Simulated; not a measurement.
A 10-atom cell of In2O3 built on β-Ga2O3 (relaxed group C2/m) at its r2SCAN geometry, run in a PAW code at 2 levels of theory. The cell comes from a prototype generator: it can be a known phase or a hypothetical one. Spin polarisation is off.

The r2SCAN input:
```yaml
crystal:
  lattice:
    - [6.0560853981, -1.6527134404, -0.2812582891]
    - [6.0560853981, 1.6527134404, -0.2812582891]
    - [-1.6214149725, 0.0, 6.6678217425]
  atoms:
    - { symbol: In, position: [0.3511917474, 0.3511917474, 0.6729866288] }
    - { symbol: In, position: [0.6488082526, 0.6488082526, 0.3270133712] }
    - { symbol: In, position: [0.8668759565, 0.8668759565, 0.1755239344] }
    - { symbol: In, position: [0.1331240435, 0.1331240435, 0.8244760656] }
    - { symbol: O, position: [0.5269480788, 0.5269480788, 0.796858191] }
    - { symbol: O, position: [0.4730519212, 0.4730519212, 0.203141809] }
    - { symbol: O, position: [0.8399645116, 0.8399645116, 0.4673897125] }
    - { symbol: O, position: [0.1600354884, 0.1600354884, 0.5326102875] }
    - { symbol: O, position: [0.2068884174, 0.2068884174, 0.1442991373] }
    - { symbol: O, position: [0.7931115826, 0.7931115826, 0.8557008627] }
kpoints:
  mp_grid: { grid: [8, 8, 4] }
  band_path:
    path:
      - [0.0, 0.0, 0.0]
      - [-0.2701728018, 0.2701728018, 0.0]
      - [-0.7298271982, -0.2701728018, 0.0]
      - [-0.5, -0.5, 0.0]
      - [-0.5, -0.5, 0.5]
      - [-0.7398472824, -0.2601527176, 0.5]
      - [-0.2601527176, 0.2601527176, 0.5]
      - [0.0, 0.0, 0.5]
      - [-0.5, 0.0, 0.5]
      - [-0.5, -0.5, 0.489583]
    npoints: 1
hamiltonian:
  xc: r2scan
scf:
  occupations: { method: fixed }
  n_extra_bands: 6
output:
  forces: true
  stress: true
  eigenvalues: true
```

Main results, then, where recorded, the levels near the gap in eV from the Fermi energy (columns number the bands from 0), one row a point of the path (Γ, C, C₂, Y₂, M₂, D, D₂, A, L₂, (-1/2, -1/2, 0.490)):
```
Crystal: 10 atoms, lattice volume = 131.969 Å³
Symmetry: 4 space group operations
Space group: C2/m (ITA 12)
```
```
Basis set: ecut = 500 eV, 3335 PW (Γ)
Bands: 50, of which v1, the nominal top of the filled ones, is band 44 counted from 1 (43 counted from 0)
k-points: 78 of 256
Free energy (F): -25860.808335 eV
Fermi energy:    7.989189 eV
--- Forces (eV/Å), atoms counted from 1 ---
  atom   1  In      0.00331      0.00000    -0.00149
  atom   2  In    -0.00331      0.00000      0.00149
  atom   3  In      0.00091      0.00000      0.00124
  atom   4  In    -0.00091      0.00000    -0.00124
  atom   5  O     -0.00158      0.00000      0.00094
  atom   6  O       0.00158      0.00000    -0.00094
  atom   7  O     -0.00053      0.00000      0.00189
  atom   8  O       0.00053      0.00000    -0.00189
  atom   9  O     -0.00005      0.00000      0.00072
  atom  10  O       0.00005      0.00000    -0.00072
--- Stress (GPa, compression-positive) ---
       -0.003010       0.000000      -0.006196
        0.000000       0.017951       0.000000
       -0.006203       0.000000       0.031872
  P = ⅓ Tr σ = 0.0156 GPa (0.156 kbar)
```
```tsv
band_41	band_42	band_43	band_44	band_45	band_46
-0.324	-0.124	-0.061	1.557	5.323	6.808
-0.437	-0.305	-0.136	5.613	6.038	6.727
-0.437	-0.305	-0.136	5.613	6.038	6.727
-0.406	-0.396	-0.103	4.076	4.793	5.932
-0.223	-0.117	0.000	4.576	4.612	5.528
-0.572	-0.318	-0.177	6.312	6.499	7.096
-0.572	-0.318	-0.177	6.312	6.499	7.096
-0.551	-0.355	-0.318	3.754	3.861	6.666
-0.381	-0.363	-0.101	6.362	6.624	7.056
-0.223	-0.118	0.000	4.562	4.627	5.526
```

With r2SCAN the valence top lies at M₂ and the conduction bottom at Γ, 1.56 eV higher; the smallest vertical gap, at Γ, is 1.62 eV.

Question: In the first input these blocks are replaced (the band path and keys that only write files left aside):
```yaml
kpoints:
  mp_grid: { grid: [4, 4, 2] }
hamiltonian:
  xc: pbe0
```
What comes out?

Answer:
```
Basis set: ecut = 420 eV, 2575 PW (Γ)
Bands: 50, of which v1, the nominal top of the filled ones, is band 44 counted from 1 (43 counted from 0)
k-points: 14 of 32
Exchange kernel: α = 0.2500, full range, Wigner–Seitz truncation, v(0) = 8674.0335 eV·Å³, q-mesh 4×4×2
hybrid outer 1: dexx = +6.849e-2 eV, tail = 1.16e-4 eV
hybrid outer 2: dexx = +1.584e-6 eV, tail = 2.58e-8 eV, Δε = 3.12e-3 eV, ΔF = 5.18e-3 eV/Å
Free energy (F): -25808.158910 eV
Fermi energy:    6.805975 eV
--- Forces (eV/Å), atoms counted from 1 ---
  atom   1  In      0.02296      0.00000    -0.06522
  atom   2  In    -0.02296      0.00000      0.06522
  atom   3  In      0.08497      0.00000      0.00150
  atom   4  In    -0.08497      0.00000    -0.00150
  atom   5  O       0.04572      0.00000    -0.03436
  atom   6  O     -0.04572      0.00000      0.03436
  atom   7  O     -0.06217      0.00000    -0.00854
  atom   8  O       0.06217      0.00000      0.00854
  atom   9  O     -0.04499      0.00000    -0.05905
  atom  10  O       0.04499      0.00000      0.05905
--- Stress (GPa, compression-positive) ---
       -1.069919       0.000000      -0.130102
        0.000000      -1.160388       0.000000
       -0.130102       0.000000      -1.107746
  P = ⅓ Tr σ = -1.1127 GPa (-11.127 kbar)
```
```tsv
band_41	band_42	band_43	band_44	band_45	band_46
-0.257	-0.081	-0.075	3.218	7.219	8.628
-0.390	-0.282	-0.240	7.425	7.921	8.667
-0.390	-0.282	-0.240	7.425	7.921	8.667
-0.389	-0.328	-0.172	5.839	6.647	7.865
-0.184	-0.042	0.000	6.387	6.424	7.388
-0.528	-0.249	-0.247	8.199	8.403	9.070
-0.528	-0.249	-0.247	8.199	8.403	9.070
-0.516	-0.270	-0.261	5.512	5.635	8.532
-0.372	-0.312	-0.105	8.264	8.555	8.993
-0.185	-0.042	0.000	6.372	6.440	7.386
```
The PBE0 gap is indirect, 3.22 eV (M₂ to Γ), below the direct gap of 3.29 eV at Γ. The mean pressure at these positions is -1.1 GPa, compression counted positive. (The program warns that its thresholds are loose for a hybrid's stress.)

Small level splittings and stresses of the hybrids carry the error of their coarser meshes.

Totals of different functionals can't be compared.

Spin-orbit coupling is left out, which matters wherever the heavy atoms make up the band edges.

The meshes of the hybrids are coarse, so their gaps aren't converged to the digits shown.

Wall time of the runs with 10 atoms in the input: PBE band structure, 17 s on 2 threads; r2SCAN single point, 26 s on 2 threads; PBE0 single point, 50 s on one NVIDIA H100 GPU, with 2 threads; PBE relaxation, 2.8 min on 2 threads; r2SCAN relaxation, 3.9 min on 2 threads. They ran on 2 threads of AMD EPYC 7R13 (Zen 3), plus one NVIDIA H100 GPU for one of the runs. Launch command of the longest: `dft run input.yaml --threads 2 --pin off --max-ram 20275MiB --backend cpu --events-out ev --progress --plain --runs-dir out`. This isn't a like-for-like benchmark. The hosts were shared with other jobs. The program was a development build.
